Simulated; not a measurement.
Run this with the Python package of the program (0.2.0) and show what comes out.

The script, `cazn3.py`:
```python
import csv
import warnings

import dft
import numpy as np
import spglib

CUTOFF_EV = 750
TOLERANCE = 1e-09
MAX_ITERATIONS = 200
K_SPACING = 0.26
SMEARING = "fermi_dirac"
SIGMA = 0.1


def cu3au(first, second, a):
    return (
        dft.Lattice.cubic(a)
        .space_group(221)
        .atom(first, [0, 0, 0])
        .atom(second, [0, 0.5, 0.5])
    )


def reo3(a_site, b_site, a):
    return (
        dft.Lattice.cubic(a)
        .space_group(221)
        .atom(a_site, [0, 0, 0])
        .atom(b_site, [0.5, 0, 0])
    )


def fe3al(a_site, b_site, a):
    return (
        dft.Lattice.fcc(a)
        .space_group(225)
        .atom(a_site, [0, 0, 0])
        .atom(b_site, [0.5, 0.5, 0.5])
        .atom(b_site, [0.25, 0.25, 0.25])
        .primitive()
    )


def solve(name, crystal):
    calc = (
        crystal.calculation()
        .functional(dft.Functional.R2SCAN)
        .basis(CUTOFF_EV)
        .accuracy("medium")
        .scf(tolerance=TOLERANCE, max_iterations=MAX_ITERATIONS)
        .kpoints(spacing=K_SPACING)
        .occupations(SMEARING, width=SIGMA)
        .stress()
        .band_table()
    )
    calc = calc.relax(force_tolerance=0.01, max_steps=40, cell=True)
    return calc.run()


def space_group(outcome):
    sites = outcome.report["lattice"]["sites"]
    kinds = sorted({site["symbol"] for site in sites})
    cell = (outcome.lattice.cell_ang, [site["position_frac"] for site in sites], [kinds.index(site["symbol"]) for site in sites])
    return spglib.get_spacegroup(cell, symprec=0.01)


def volume_per_atom(outcome):
    return abs(np.linalg.det(outcome.lattice.cell_ang)) / len(outcome.lattice.sites)


def pressure_gpa(outcome):
    return float(np.trace(outcome.report["stress_gpa"]) / 3)


def main() -> None:
    warnings.simplefilter("ignore", dft.DeckWarning)

    phases = {}
    phases["Cu3Au"] = cu3au("Ca", "Zn", 4.33)
    phases["ReO3"] = reo3("Ca", "Zn", 4.73)
    phases["Fe3Al"] = fe3al("Ca", "Zn", 6.88)

    done = {}
    for name, crystal in phases.items():
        try:
            done[name] = solve(name, crystal)
        except dft.NonConvergedError as error:
            print(name, "did not converge:", str(error)[:120])

    energy = {name: o.report["energy_sigma0_ev"] / len(o.lattice.sites) for name, o in done.items()}
    lowest = min(energy.values())
    rows = [(name, len(o.lattice.sites), 1000 * (energy[name] - lowest), space_group(o), volume_per_atom(o), pressure_gpa(o)) for name, o in done.items()]
    rows.sort(key=lambda row: row[2])
    with open("prototypes.csv", "w", newline="") as handle:
        writer = csv.writer(handle)
        writer.writerow(["phase", "atoms", "dE (meV/atom)", "space group", "V (A^3/atom)", "P (GPa)"])
        writer.writerows([round(v, 4) if isinstance(v, float) else v for v in row] for row in rows)
    print(open("prototypes.csv").read())
    print("order:", " < ".join(row[0] for row in rows))


if __name__ == "__main__":
    main()
```

```console
$ python cazn3.py
phase,atoms,dE (meV/atom),space group,V (A^3/atom),P (GPa)
Fe3Al,4,0.0,Fm-3m (225),18.0247,-0.0289
Cu3Au,4,88.9042,Pm-3m (221),19.542,0.05
ReO3,4,1165.6792,Pm-3m (221),57.9969,0.0342

order: Fe3Al < Cu3Au < ReO3
```

Reading the output:
- These settings explore the input space; cutoff and mesh may be short of convergence.
- For the metals among these phases the mesh is modest: differences between phases can be off by up to 40 meV an atom.
- The program warned that this SCF threshold is loose for forces or stresses.
- Pressure is positive in compression.
- The cells are built on prototypes, so most aren't the phase found in nature. Rows bear the name of their start, and a relaxation keeps or raises the symmetry. Differences under about 40 meV an atom lie within the error of mesh and functional.
- The script silences the warnings on its input, which a real study should read.
- Wall time of the script: 5.3 min on 1 thread of Arm Neoverse V1, on a shared host, peak memory 1.7 GiB.
